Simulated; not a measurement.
# YbO (rocksalt): how the settings move a single-point run, part 2 of 2

Aim: see which settings change the result for YbO (rocksalt), by how much, and at what cost.

Reference level DFT r2SCAN, scalar-relativistic, plane waves, PAW.

## Step 6: Variant: xc_grid 1

The input, input.yaml:

```yaml
crystal:
  lattice:
    - [0.0, 2.3853565746, 2.3853565746]
    - [2.3853565746, 0.0, 2.3853565746]
    - [2.3853565746, 2.3853565746, 0.0]
  atoms:
    - { symbol: Yb, position: [0.5, 0.5, 0.5] }
    - { symbol: O, position: [0.0, 0.0, 0.0] }
basis:
  ecutwfc: 500
  ecutrho_ratio: 4
  xc_grid: 1
kpoints:
  mp_grid: { grid: [12, 12, 12] }
hamiltonian:
  xc: r2scan
scf:
  occupations: { method: gaussian, width: 0.05 }
output:
  forces: true
  stress: true
```

On the command line:

```sh
$ dft run input.yaml --threads 2 --pin off --max-ram 2662MiB --backend cpu --events-out ev --progress --plain --runs-dir out
```

Standard output:

```text
Warning: RAYON_NUM_THREADS=2 ignored (pool sized by the plan → 2); use --threads N
Engine: dft, aarch64-unknown-linux-gnu
Pseudopotentials: kind: paw
Pseudopotential: Yb, paw, valence charge 24, recommended cutoff 500 eV (meta_gga), Yb.paw
Pseudopotential: O, paw, valence charge 6, recommended cutoff 500 eV (meta_gga), O.paw
Functional definition: r2SCAN
  parameter k0 = 0.174
  parameter k1 = 0.065
  parameter a1 = 4.9479
  exchange = r2scan_x(k0 = k0, k1 = k1, a1 = a1)
  correlation = r2scan_c
Crystal: 2 atoms, lattice volume = 27.145 Å³
Basis set: ecut = 500 eV, 701 PW (Γ)
Bands: 19, of which v1, the nominal top of the filled ones, is band 15 counted from 1 (14 counted from 0)
Symmetry: 48 space group operations
Space group: Fm-3m (ITA 225), of the structure as read, at distance tolerance 3.0e-5 Å
k-points: 72 of 1728
Non-local potential: Yb, projectors of the file, l = 0: 3, l = 1: 2, l = 2: 2, l = 3: 3
Non-local potential: O, projectors of the file, l = 0: 2, l = 1: 2, l = 2: 1
PAW form: soft (Blöchl's): semilocal exchange-correlation on the pseudo side does not see the compensation charge
PAW frozen core: Yb, regenerated for the run's functional (the file was generated under x = pbe(κ = 0.804, μ = 0.2195149727645171), c = pbe(β = 0.06672455060314922))
PAW frozen core: O, regenerated for the run's functional (the file was generated under x = pbe(κ = 0.804, μ = 0.2195149727645171), c = pbe(β = 0.06672455060314922))
PAW one-centre angular grid: Yb, 2702 points (default); XC on 160 Gauss nodes
PAW one-centre angular grid: O, 302 points (default); XC on 160 Gauss nodes
Initial density: superposition of atomic densities (neutral atoms: chi_scale 0, normalization atom), corrected by the library's trained network
Initial wavefunctions: pseudopotential atomic-orbital guess
Functional: x = r2scan, c = r2scan; τ floored in thin density (d = 2e-4 eV/Å³)
SCF iter   1: F=—  HF=-14378.197699 eV  |F-HF|=—  |Δ(HF+E_count)|=         —  Δρ=4.53e-2  dr2=4.35e-1  dr2_τ=5.47e-2  ethr=1.77e-3  ⟨swp⟩=5.4  Hψ=7862  notcnv=0
preconditioner: auto → Kerker (q_TF=auto, 2.774 Å⁻¹)  [metal: Δε(μ)=0.039 eV  Ē_g=13.249 eV  σ=0.050 eV  W_gap=0.41  n_scr=14 (ndim 8)  ℏωp=37.7 eV  f_vac=0.000  D(μ)=0.31/eV (n_scr^D=0)]
SCF iter   2: F=—  HF=-14378.733624 eV  |F-HF|=—  |Δ(HF+E_count)|=   5.36e-1  Δρ=1.27e-1  dr2=3.21e0  dr2_τ=2.43e-2  ethr=1.45e-3  ⟨swp⟩=4.4  Hψ=4298  notcnv=0  defer=6  recentre
SCF iter   3: F=—  HF=-14378.181905 eV  |F-HF|=—  |Δ(HF+E_count)|=   5.52e-1  Δρ=1.45e-2  dr2=5.02e-2  dr2_τ=2.46e-4  ethr=1.45e-3  ⟨swp⟩=3.9  Hψ=4395  notcnv=0
SCF iter   4: F=—  HF=-14378.172570 eV  |F-HF|=—  |Δ(HF+E_count)|=   9.33e-3  Δρ=5.31e-3  dr2=3.31e-3  dr2_τ=5.24e-4  ethr=1.67e-4  ⟨swp⟩=3.0  Hψ=2937  notcnv=0
SCF iter   5: F=—  HF=-14378.172199 eV  |F-HF|=—  |Δ(HF+E_count)|=   3.71e-4  Δρ=1.77e-3  dr2=5.64e-4  dr2_τ=6.28e-5  ethr=1.10e-5  ⟨swp⟩=2.0  Hψ=2274  notcnv=0
SCF iter   6: F=—  HF=-14378.172943 eV  |F-HF|=—  |Δ(HF+E_count)|=   7.44e-4  Δρ=4.61e-3  dr2=4.05e-3  dr2_τ=1.07e-5  ethr=1.88e-6  ⟨swp⟩=2.0  Hψ=2444  notcnv=0  recentre
SCF iter   7: F=—  HF=-14378.172832 eV  |F-HF|=—  |Δ(HF+E_count)|=   1.11e-4  Δρ=3.42e-3  dr2=2.36e-3  dr2_τ=1.00e-5  ethr=1.88e-6  ⟨swp⟩=1.0  Hψ=1370  notcnv=0
SCF iter   8: F=—  HF=-14378.172439 eV  |F-HF|=—  |Δ(HF+E_count)|=   3.93e-4  Δρ=4.14e-4  dr2=3.91e-5  dr2_τ=4.25e-7  ethr=1.88e-6  ⟨swp⟩=2.0  Hψ=2428  notcnv=0
SCF iter   9: F=—  HF=-14378.172436 eV  |F-HF|=—  |Δ(HF+E_count)|=   3.29e-6  Δρ=5.13e-5  dr2=5.96e-7  dr2_τ=2.18e-8  ethr=1.30e-7  ⟨swp⟩=2.5  Hψ=2407  notcnv=0
SCF iter  10: F=—  HF=-14378.172436 eV  |F-HF|=—  |Δ(HF+E_count)|=   2.04e-7  Δρ=5.48e-5  dr2=6.46e-7  dr2_τ=1.23e-8  ethr=1.99e-9  ⟨swp⟩=2.6  Hψ=2356  notcnv=0
SCF iter  11: F=-14378.172436 eV  HF=-14378.172436 eV  |F-HF|=2.24e-9  |Δ(HF+E_count)|=   7.60e-8  Δρ=3.15e-6  dr2=8.54e-10  dr2_τ=2.27e-10  ethr=3.33e-10  ⟨swp⟩=4.3  Hψ=6785  notcnv=0
SCF 1 converged in 11 iterations: F = -14378.172436 eV  dr2 = 8.54e-10
SCF converged after 11 iterations
Free energy (F): -14378.172436 eV
Harris-Foulkes:  -14378.172436 eV  (|F-HF|=2.24e-9)
Internal energy: -14378.171385 eV  (E = F + TS)
E sigma→0 (E₀):  -14378.171911 eV
Entropy (-TS):   -0.001051 eV (-0.525 meV/atom)
Fermi energy:    17.838500 eV
--- Per-component energies (eV) ---
  E_band       = 196.443334
  E_kinetic    = 539.634648
  E_local      = -5379.251334  (includes V_loc(G=0)·N_el)
  E_nonlocal   = 587.617047
  E_hartree    = 2340.761555
  E_xc         = -238.341180
  E_vxc        = -340.538079  (∫ρ·V_xc dr)
  E_paw        = -7521.130343  (= ΣΔE_a)
  E_vpaw       = 86.438567  (= ΣTr[D̂ρ^β])
  E_aug_tail   = 0.000963  (compensation charges beyond the density's cutoff)
  E_vtau       = 21.017373  (kinetic-family band-sum trace: ∫τ·v_τ [+ j·A + Jᵃ·Aᵃ] dr)
  E_ewald      = -4708.280007
  E_core_change = 0.817265  (= ΣΔE_core)
  E_smearing   = -0.001051  (= −TS)
  E_closure    = 0.000000  (closes the sum)
  Σ components = -14378.172436   (vs F -14378.172436, Δ=0.00e0)
--- Forces (eV/Å), atoms counted from 1 ---
  atom   1  Yb     0.00000000     0.00000000     0.00000000
  atom   2  O     -0.00000000     0.00000000    -0.00000000
  max |Σ_I F_I| component: 5.61e-29 eV/Å
--- Stress (GPa, compression-positive) ---
        0.006447      -0.000000      -0.000000
        0.000000       0.006447       0.000000
       -0.000000      -0.000000       0.006447
  P = ⅓ Tr σ = 0.0064 GPa (0.064 kbar)
```

Wall time 4.5 s (2 threads of Arm Neoverse V1, shared host); peak memory 0.34 GiB.

Changing the numerical grids moves the energy by -0.7 meV/atom.

## Step 7: Variant: ecutwfc 350 eV, occupations.method fermi_dirac, occupations.width 0.005

The input, input.yaml:

```yaml
crystal:
  lattice:
    - [0.0, 2.3853565746, 2.3853565746]
    - [2.3853565746, 0.0, 2.3853565746]
    - [2.3853565746, 2.3853565746, 0.0]
  atoms:
    - { symbol: Yb, position: [0.5, 0.5, 0.5] }
    - { symbol: O, position: [0.0, 0.0, 0.0] }
basis:
  ecutwfc: "350 eV"
  ecutrho_ratio: 4
kpoints:
  mp_grid: { grid: [12, 12, 12] }
hamiltonian:
  xc: r2scan
scf:
  occupations: { method: fermi_dirac, width: 0.005 }
output:
  forces: true
  stress: true
```

On the command line:

```sh
$ dft run input.yaml --threads 2 --pin off --max-ram 2662MiB --backend cpu --events-out ev --progress --plain --runs-dir out
```

Standard output:

```text
Warning: basis.ecutwfc = 350 eV is below the records' recommended 500 eV, and the density's cutoff is lower with it unless basis.ecutrho_ratio is high enough to keep the records' density cutoff: compare with a run at a higher cutoff
Warning: basis.ecutrho_ratio = 4 (ecutrho = 1400 eV) is below the records' recommended 2000 eV
Warning: RAYON_NUM_THREADS=2 ignored (pool sized by the plan → 2); use --threads N
[... 10 set-up lines as earlier in the session ...]
Crystal: 2 atoms, lattice volume = 27.145 Å³
Basis set: ecut = 350 eV, 411 PW (Γ), exchange–correlation on 96×96×96 points (64 copies of the dense FFT grid, shifted against one another)
Bands: 19, of which v1, the nominal top of the filled ones, is band 15 counted from 1 (14 counted from 0)
[... 2 set-up lines as earlier in the session ...]
k-points: 72 of 1728
[... 10 set-up lines as earlier in the session ...]
SCF iter   1: F=—  HF=-14378.107951 eV  |F-HF|=—  |Δ(HF+E_count)|=         —  Δρ=4.61e-2  dr2=4.40e-1  dr2_τ=5.68e-2  ethr=1.77e-3  ⟨swp⟩=5.9  Hψ=6199  notcnv=0
preconditioner: auto → none  [insulator: Δε(μ)=0.030 eV  Ē_g=13.248 eV  σ=0.005 eV  W_gap=0.87  n_scr=14 (ndim 8)  ℏωp=37.7 eV  f_vac=0.000  D(μ)=0.14/eV (n_scr^D=0)  ε∞_Penn≈9.1]
SCF iter   2: F=—  HF=-14379.234243 eV  |F-HF|=—  |Δ(HF+E_count)|=    1.13e0  Δρ=2.15e-1  dr2=9.69e0  dr2_τ=3.71e-2  ethr=1.47e-3  ⟨swp⟩=4.9  Hψ=4099  notcnv=0  defer=21  recentre
SCF iter   3: F=—  HF=-14378.106545 eV  |F-HF|=—  |Δ(HF+E_count)|=    1.13e0  Δρ=2.18e-2  dr2=9.83e-2  dr2_τ=9.66e-4  ethr=1.47e-3  ⟨swp⟩=3.3  Hψ=3621  notcnv=0
SCF iter   4: F=—  HF=-14378.086388 eV  |F-HF|=—  |Δ(HF+E_count)|=   2.02e-2  Δρ=4.18e-3  dr2=1.50e-3  dr2_τ=3.23e-4  ethr=3.28e-4  ⟨swp⟩=2.2  Hψ=2644  notcnv=0
SCF iter   5: F=—  HF=-14378.086806 eV  |F-HF|=—  |Δ(HF+E_count)|=   4.17e-4  Δρ=2.91e-3  dr2=2.17e-3  dr2_τ=1.89e-4  ethr=4.99e-6  ⟨swp⟩=2.5  Hψ=2996  notcnv=0
SCF iter   6: F=—  HF=-14378.086479 eV  |F-HF|=—  |Δ(HF+E_count)|=   3.26e-4  Δρ=1.21e-3  dr2=3.35e-4  dr2_τ=9.93e-6  ethr=4.99e-6  ⟨swp⟩=2.5  Hψ=2415  notcnv=0
SCF iter   7: F=—  HF=-14378.086423 eV  |F-HF|=—  |Δ(HF+E_count)|=   5.66e-5  Δρ=2.66e-4  dr2=1.61e-5  dr2_τ=2.90e-7  ethr=1.12e-6  ⟨swp⟩=2.3  Hψ=2327  notcnv=0
SCF iter   8: F=—  HF=-14378.086421 eV  |F-HF|=—  |Δ(HF+E_count)|=   1.54e-6  Δρ=9.39e-5  dr2=1.82e-6  dr2_τ=8.07e-9  ethr=5.36e-8  ⟨swp⟩=2.2  Hψ=1750  notcnv=0
SCF iter   9: F=—  HF=-14378.086421 eV  |F-HF|=—  |Δ(HF+E_count)|=   1.70e-7  Δρ=3.70e-5  dr2=2.92e-7  dr2_τ=2.46e-10  ethr=6.08e-9  ⟨swp⟩=1.6  Hψ=1662  notcnv=0
SCF iter  10: F=-14378.086421 eV  HF=-14378.086421 eV  |F-HF|=3.71e-9  |Δ(HF+E_count)|=   3.04e-8  Δρ=5.77e-6  dr2=7.16e-9  dr2_τ=3.17e-10  ethr=3.33e-10  ⟨swp⟩=5.9  Hψ=6321  notcnv=0
SCF 1 converged in 10 iterations: F = -14378.086421 eV  dr2 = 7.16e-9
SCF converged after 10 iterations
Free energy (F): -14378.086421 eV
Harris-Foulkes:  -14378.086421 eV  (|F-HF|=3.71e-9)
Internal energy: -14378.086341 eV  (E = F + TS)
E sigma→0 (E₀):  -14378.086381 eV
Entropy (-TS):   -0.000080 eV (-0.040 meV/atom)
Fermi energy:    17.827230 eV
--- Per-component energies (eV) ---
  E_band       = 196.425341
  E_kinetic    = 540.723012
  E_local      = -5378.924157  (includes V_loc(G=0)·N_el)
  E_nonlocal   = 586.318376
  E_hartree    = 2340.469333
  E_xc         = -238.615424
  E_vxc        = -340.956686  (∫ρ·V_xc dr)
  E_paw        = -7520.598124  (= ΣΔE_a)
  E_vpaw       = 87.259261  (= ΣTr[D̂ρ^β])
  E_aug_tail   = 0.003384  (compensation charges beyond the density's cutoff)
  E_vtau       = 21.057116  (kinetic-family band-sum trace: ∫τ·v_τ [+ j·A + Jᵃ·Aᵃ] dr)
  E_ewald      = -4708.280007
  E_core_change = 0.817265  (= ΣΔE_core)
  E_smearing   = -0.000080  (= −TS)
  E_closure    = 0.000000  (closes the sum)
  Σ components = -14378.086421   (vs F -14378.086421, Δ=0.00e0)
--- Forces (eV/Å), atoms counted from 1 ---
  atom   1  Yb     0.00000000    -0.00000000     0.00000000
  atom   2  O     -0.00000000     0.00000000     0.00000000
  max |Σ_I F_I| component: 6.59e-29 eV/Å
--- Stress (GPa, compression-positive) ---
        0.254380       0.000000      -0.000000
       -0.000000       0.254380      -0.000000
        0.000000      -0.000000       0.254380
  P = ⅓ Tr σ = 0.2544 GPa (2.544 kbar)
```

Run time: 2.8 s. Hardware: 2 threads of Arm Neoverse V1, shared host; peak memory 0.36 GiB.

Changing the cutoff and smearing moves the energy by +42.1 meV/atom (σ→0 values). More than one kind of setting changed, and this run alone doesn't tell their shares apart. The log warns that the cutoff is under what these potentials recommend, so the shift holds truncation error. Cost: 10 SCF cycles against 11, 2.8 s against 4.7 s. These settings are too coarse to quote as the system's properties.

## Step 8: All runs together

What follows sums up all 2 parts.

```tsv
run	ending	energy change	pressure (GPa)	gap (eV)	force (eV/Å)	cycles	time
reference	converged	0	0.0	0.00	0.00	11	4.7 s
1: mp_grid.grid [10, 10, 10], accuracy medium	converged	-0.2 meV/atom	0.0	0.00	0.00	11	3.5 s
2: ecutrho_ratio 9, chi_scale 0.0	converged	0.0 meV/atom	0.0	0.00	0.00	11	5.6 s
3: mp_grid.grid [18, 18, 18], occupations.method tetrahedron, width left out	converged	0.0 meV/atom (σ→0)	0.0	0.00	0.00	11	13 s
4: xc_grid 1	converged	-0.7 meV/atom	0.0	0.00	0.00	11	4.5 s
5: ecutwfc 350 eV, occupations.method fermi_dirac, occupations.width 0.005	converged	+42.1 meV/atom (σ→0)	0.3	0.00	0.00	10	2.8 s
```

Times don't compare one to one where runs were asked for different outputs or read a saved state (see the inputs); cycles may leave out searches for a lower state.

Residual by cycle in the longest SCF loop of each run; runs are numbered as in the table. The quantity is the density residual dr2, in eV.

```tsv
cycle	reference	run 1	run 2	run 3	run 4	run 5
1	0.436	0.437	5.38	5.39	0.435	0.44
2	3.2	10.6	0.645	0.65	3.21	9.69
3	0.0503	0.107	1.21	1.37	0.0502	0.0983
4	0.0033	0.00395	0.314	0.306	0.00331	0.0015
5	5.6e-4	0.00417	0.0626	0.062	5.6e-4	0.00217
6	0.00408	2.2e-4	0.00848	0.00597	0.00405	3.4e-4
7	0.00236	1.8e-4	5.0e-4	4.5e-4	0.00236	1.6e-5
8	3.9e-5	3.9e-5	3.2e-5	5.1e-5	3.9e-5	1.8e-6
9	6.3e-7	8.4e-6	1.6e-6	1.7e-6	6.0e-7	2.9e-7
10	6.3e-7	9.9e-8	5.2e-7	6.6e-7	6.5e-7	7.2e-9
11	7.7e-10	2.2e-9	2.3e-9	4.7e-9	8.5e-10	-
```

What this shows: Run 5 ran under the cutoff that the potentials recommend, as the log warns, so basis error is mixed into its values.
